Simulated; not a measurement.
## What DFT gives for BeHN2

```yaml
crystal:
  lattice:
    - [4.77020, 0.00000, 0.00000]
    - [0.00000, 4.24061, 0.00000]
    - [0.00000, 0.00000, 2.90049]
  atoms:
    - { symbol: N, position: [0.61600, 0.99100, 0.00000] }
    - { symbol: N, position: [0.11600, 0.00900, 0.50000] }
    - { symbol: H, position: [0.49200, 0.17800, 0.00000] }
    - { symbol: H, position: [0.99200, 0.82200, 0.50000] }
    - { symbol: Be, position: [0.00000, 0.25000, 0.00000] }
    - { symbol: Be, position: [0.50000, 0.75000, 0.50000] }
    - { symbol: N, position: [0.30600, 0.48600, 0.00000] }
    - { symbol: N, position: [0.80600, 0.51400, 0.50000] }
```

Method: r2SCAN, no spin polarisation; PAW, plane waves to 500 eV, 6×7×10 Γ-centred mesh, fermi-dirac occupations (width 0.1 eV), atoms fixed.

Task: What is the formation energy?

Result: 1.04 eV an atom against the elements' usual phases (free molecules for gases, crystals otherwise, with no correction for O₂ or N₂), so at this geometry it isn't bound against them. Relaxing would lower it.

Task: What does the stress say?

Result: The pressure is -9.5 GPa (compression positive), so with the atoms held at these fractions the cell would first shrink; the forces are large, so a full relaxation may end otherwise. The principal stresses -18.8, -5.8, -3.7 GPa differ, so its shape would change too.

Task: Is there a gap?

Result: It is a metal, with about 5 states/eV a cell as the mean within 0.25 eV of the Fermi level, mostly N p (97 %).

Task: Which element gives electrons and which takes them?

Result: Bader charges in e: Be +1.72, H +0.42, N -1.20 to -0.93. In the mean Be gives up most and N takes most.

Origin: a known structure type with other elements, at an estimated volume, so it need not be a known compound. Caveats: many states at the Fermi level without spin polarisation, so a magnetic state may lie lower; atoms or cell far from equilibrium.

Run time: the run behind this (8 atoms in its input) took 1.7 min (wall time) on one thread (processor not recorded). The program was a development build.
